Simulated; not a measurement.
The calculation used DFT PBE, scalar-relativistic, plane waves, PAW. All cells share a 420 eV cutoff and Γ-centred k meshes spaced at most about 0.3 Å⁻¹ (about 0.25 or finer for metals, 2π included). No spin polarisation.

Each guess is relaxed in cell and atoms at zero pressure, on a coarse mesh first where it starts far from rest and then on a converged one. The steps can't lower the symmetry of the start, but it can rise. Energies are static (0 K, no zero-point motion).

Two unrelaxed guesses for GeAs₅:

A.

```xyz
6
Lattice="0.0000 4.0726 4.0726 4.0726 0.0000 4.0726 4.0726 4.0726 0.0000" Properties=species:S:1:pos:R:3 pbc="T T T"
Ge    0.0000    0.0000    0.0000
As    2.0363    2.0363    2.0363
As    5.0908    3.0545    3.0545
As    5.0908    5.0908    5.0908
As    3.0545    5.0908    3.0545
As    3.0545    3.0545    5.0908
```

B.

```xyz
6
Lattice="5.7628 0.0000 0.0000 -2.8814 4.9907 0.0000 0.0000 0.0000 4.6904" Properties=species:S:1:pos:R:3 pbc="T T T"
Ge    0.0000    0.0000    0.0000
As    0.0000    3.3272    0.0000
As    2.8814    1.6636    0.0000
As    2.8814    0.0000    2.3452
As    1.4407    2.4954    2.3452
As   -1.4407    2.4954    2.3452
```

Question: Which guess leads to the lower structure, and by how much?

Answer: B ends lower, by 21 meV/atom. A: F-43m at 22.5 Å³/atom → F-43m at 20.5 Å³/atom; B: P6/mmm at 22.5 Å³/atom → P6/mmm (CaCu5 type) at 21.3 Å³/atom. Counting As atoms around Ge (those within 1.25 times the shortest such distance or 1.15 times the sum of covalent radii, 1.27 where that leaves under three; a plus sign parts nearer from farther groups; the shortest distance is added where it exceeds 1.18 times the sum of covalent radii), the end of A has Ge 16 from 3.3 Å and the end of B has Ge 6+12 from 3.1 Å. End of A. Conventional cell: a = 7.888 Å. Around Ge lie 16 As at 3.27–3.42 Å; As on a site of symmetry -43m is surrounded by 12 As at 3.27 Å and 4 Ge at 3.42 Å; around As on a site of symmetry 3m lie 6 As at 2.75–2.83 Å, 3 As at 3.27 Å and 3 Ge at 3.27 Å. End of B. Conventional cell: a = 5.408 Å, c = 5.050 Å. Ge has 6 As at 3.12 Å and 12 As at 3.70 Å; around As on a site of symmetry -6m2 lie 9 As at 2.97–3.12 Å and 3 Ge at 3.12 Å; around As on a site of symmetry mmm lie 4 As at 2.70 Å and 4 As at 2.97 Å.

Ends held by symmetry can be saddle points. Neither end is the lowest form computed: that has space group P6/mmm (No. 191) and lies 154 meV/atom below the better end. Even the lowest of the cells shown lies +0.56 eV/atom against the elements. The k mesh leaves some 4 meV/atom of noise in the energy of each metallic cell. In P6/mmm, F-43m an odd number of electrons in the primitive cell allows no gap without spin; a larger cell or a magnetic state could open one. Some structure types and database cells were kept out of the candidates from the start, so a known form may be missing.
